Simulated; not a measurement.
Two free-standing sheets computed with an electronic-structure code: BaTe (honeycomb monolayer, relaxed with r2SCAN, a = 5.703 Å); CsBr (honeycomb monolayer, relaxed with r2SCAN, a = 5.997 Å). These are one-electron levels of isolated sheets against the vacuum level; interface dipoles and quasiparticle corrections are left out. Simulated, non-magnetic, generated structures, which need not be known phases.

```csv
level,BaTe valence top (eV),BaTe conduction bottom (eV),CsBr valence top (eV),CsBr conduction bottom (eV)
PBE,-4.47,-1.95,-5.49,-1.39
r2SCAN,-4.67,-1.57,-5.76,-0.87
HSE06,-4.95,-1.71,-6.27,-1.15
HSE06+SOC,-4.82,-1.72,-6.16,-1.15
PBE0,-5.33,-1.39,-6.66,-0.85
```

Problem. Work out the band offsets of the pair with HSE06+SOC.

Solution. Valence offset: -4.82 − (-6.16) = 1.34 eV, with BaTe on top. Conduction offset: |-1.72 − (-1.15)| = 0.57 eV, with BaTe lower.

Problem. Which type of alignment is that, and where do carriers collect?

Solution. Type I: both edges of BaTe lie inside the gap of CsBr, so electrons and holes collect in BaTe. All levels in the table give this type.

Problem. What is the lattice mismatch?

Solution. (5.997 − 5.703)/5.703 = +5.2 %, so a stack forms a moiré pattern or strains both layers.

Problem. Do the edges of BaTe straddle the water redox levels at pH 0, −4.44 and −5.67 eV?

Solution. The conduction bottom, -1.72 eV, lies 2.72 eV above H⁺/H₂, and the valence top, -4.82 eV, 0.85 eV above O₂/H₂O: no.

Only the levels marked +SOC include spin-orbit coupling.

Run times: 14 timed runs behind this (inputs of 2 atoms) needed 6.8 s to 2.9 min of wall time each (median 18 s), on 2 threads of AMD EPYC 7R13 (Zen 3), plus one NVIDIA H100 GPU for 10 of the runs. For example: PBE band structure (2 runs), 8.5 to 10 s each on 2 threads; PBE0 single point (2 runs), 87 to 97 s each on one NVIDIA H100 GPU, with 2 threads. Each time covers all that its run computed. The hosts were shared, and the program was a development build.
